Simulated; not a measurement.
Calculated with an electronic-structure code: YHg, settings compared

input.yaml:

```yaml
crystal:
  lattice:
    - [3.689219, 0.0, 0.0]
    - [0.0, 3.689219, 0.0]
    - [0.0, 0.0, 3.689219]
  atoms:
    - { symbol: "Y", position: [0.0, 0.0, 0.0] }
    - { symbol: Hg, position: [0.5, 0.5, 0.5] }
  symmetry: { tolerance: 0.0003 }
kpoints:
  mp_grid: { grid: [5, 5, 5], shift: [0, 0, 0] }
magnetization:
  spin_polarized: false
scf:
  occupations: { method: fermi_dirac }
hamiltonian:
  pseudopotentials: { kind: paw }
  xc: r2scan
basis:
  ecutwfc: 500
output:
  forces: true
  stress: true
  eigenvalues: true
```

Launch command:

```bash
dft run input.yaml --threads 1 --pin off --max-ram 2560MiB --backend cpu --events-out ev --progress --plain --runs-dir out
```

Origin of the cell: a known structure type with other elements, at an estimated volume, so it need not be a known compound.

The smearing width isn't typed, so it takes its default of 0.1 eV.

Output of this run (shortened):

```
SCF iter   1: F=—  HF=-17688.684220 eV  Δρ=7.09e-3  dr2=3.24e-2  dr2_τ=9.44e-3
SCF iter   2: F=—  HF=-17688.712598 eV  Δρ=4.04e-3  dr2=1.30e-2  dr2_τ=4.60e-4
SCF iter   3: F=—  HF=-17688.710832 eV  Δρ=9.43e-4  dr2=5.46e-4  dr2_τ=9.75e-5
SCF iter   4: F=—  HF=-17688.711056 eV  Δρ=3.04e-4  dr2=4.93e-5  dr2_τ=1.66e-6
SCF iter   5: F=—  HF=-17688.711078 eV  Δρ=8.12e-5  dr2=2.30e-6  dr2_τ=1.32e-7
SCF iter   6: F=—  HF=-17688.711081 eV  Δρ=3.14e-5  dr2=7.93e-7  dr2_τ=2.81e-8
SCF iter   7: F=-17688.711081 eV  HF=-17688.711081 eV  Δρ=1.23e-5  dr2=6.76e-8  dr2_τ=1.15e-8
SCF 1 converged in 7 iterations: F = -17688.711081 eV  dr2 = 6.76e-8
SCF converged after 7 iterations
Free energy (F): -17688.711081 eV
Harris-Foulkes:  -17688.711081 eV  (|F-HF|=4.75e-9)
Internal energy: -17688.633274 eV  (E = F + TS)
E sigma→0 (E₀):  -17688.672178 eV
Entropy (-TS):   -0.077807 eV (-38.903 meV/atom)
Fermi energy:    13.918885 eV
--- Per-component energies (eV) ---
  E_band       = -528.852738
  E_kinetic    = 908.977535
  E_local      = -3341.167264  (includes V_loc(G=0)·N_el)
  E_nonlocal   = 119.960997
  E_hartree    = 1386.287857
  E_xc         = -377.967020
  E_vxc        = -515.009272  (∫ρ·V_xc dr)
  E_paw        = -12810.908045  (= ΣΔE_a)
  E_vpaw       = -506.926714  (= ΣTr[D̂ρ^β])
  E_aug_tail   = 0.000397  (compensation charges beyond the density's cutoff)
  E_vtau       = 32.749010  (kinetic-family band-sum trace: ∫τ·v_τ [+ j·A + Jᵃ·Aᵃ] dr)
  E_ewald      = -3573.514849
  E_core_change = -0.302881  (= ΣΔE_core)
  E_smearing   = -0.077807  (= −TS)
  Σ components = -17688.711081   (vs F -17688.711081, Δ=0.00e0)
--- Forces (eV/Å), atoms counted from 1 ---
  atom   1  Y     -0.000000     0.000000    -0.000000
  atom   2  Hg     0.000000     0.000000     0.000000
  max |Σ_I F_I| component: 0.0 eV/Å
--- Stress (GPa, compression-positive) ---
        0.889083      -0.000000       0.000000
        0.000000       0.889083       0.000000
        0.000000       0.000000       0.889083
  P = ⅓ Tr σ = 0.8891 GPa (8.891 kbar)
```

The same input was run again with these changes:

1. `kpoints.mp_grid.grid` [5, 5, 5] → [2, 2, 2]
2. `kpoints.mp_grid.grid` [5, 5, 5] → [8, 8, 8]
3. `scf.occupations.method` fermi_dirac → gaussian; `scf.occupations.width` default → 0.005
4. `scf.convergence.dr2_threshold` default → 1.0e-20; `scf.max_iter` default → 50

```tsv
run	end	SCF iterations	P (GPa)	max force component (eV/Å)	moment (μB)	ΔE(σ→0) (meV/atom)
base	converged	7	0.89	0.000	–	0
1	converged	7	1.72	0.000	–	-270.04
2	converged	7	0.95	0.000	–	-34.91
3	converged	7	0.53	0.000	–	5.76
4	converged	17	0.89	0.000	–	0.00
```

Energies are compared only where functional, datasets, charge and starting cell are the same.

Not properties of the system: run 1 (too coarse or loose: `kpoints.mp_grid.grid` = [2, 2, 2]).

Caveats of the base run: no moments, though an odd count or open d shells may carry them; no spin-orbit coupling, though heavy elements are present; the k mesh is coarse if the cell is a metal.

The base run ran for 2.6 s on 1 thread of Arm Neoverse V1, on a shared host, peak memory 0.37 GiB, from the program's own first density.
